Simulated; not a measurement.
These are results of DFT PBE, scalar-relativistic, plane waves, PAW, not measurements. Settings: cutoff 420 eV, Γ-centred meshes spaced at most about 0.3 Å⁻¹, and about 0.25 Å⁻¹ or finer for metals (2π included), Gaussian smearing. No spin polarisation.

All energies are static (0 K, no zero-point motion).

Task: Order these relaxed structures of ZnTe3O by energy, lowest first, with the energy over the lowest of them.
A. Space group P6/mmm (No. 191), hexagonal, a = 6.462 Å, c = 3.483 Å. Zn is surrounded by 2 O at 1.74 Å, 2 Zn at 3.48 Å and 12 Te at 3.67 Å; around Te lie 4 Te at 3.23 Å, 2 O at 3.23 Å, 2 Te at 3.48 Å and 4 Zn at 3.67 Å; around O lie 2 Zn at 1.74 Å and 6 Te at 3.23 Å.
B. Space group P-6m2 (No. 187), hexagonal, a = 3.922 Å, c = 8.571 Å. Zn has 6 Te at 2.81 Å; around Te on a site of symmetry 3m lie 3 Zn at 2.81 Å; Te on a site of symmetry -6m2 is surrounded by 3 O at 2.26 Å; O has 3 Te at 2.26 Å.
C. Space group Pm-3m (No. 221), cubic, a = 4.867 Å. Zn has 12 Te at 3.44 Å; Te is surrounded by 2 O at 2.43 Å, 4 Zn at 3.44 Å and 8 Te at 3.44 Å; O has 6 Te at 2.43 Å.

Result: A (0 meV/atom), B (77 meV/atom), C (352 meV/atom). Forms: A P6/mmm; B P-6m2; C antiperovskite type, Pm-3m. Counting O or Te atoms around Zn (for each partner element, those within 1.25 times its shortest distance or 1.15 times the sum of covalent radii, where it is the nearest in units of that sum or under 1.3; the shortest distance is added where it is long for a bond): A has Zn 2; B has Zn 6; C has Zn 12 from 3.4 Å. All come from invented guesses.

These runs have no spin–orbit coupling, which can matter for Te. Cells relaxed within their symmetry can be saddle points. Some candidate types were left out of the draw beforehand, so a known form may be missing.
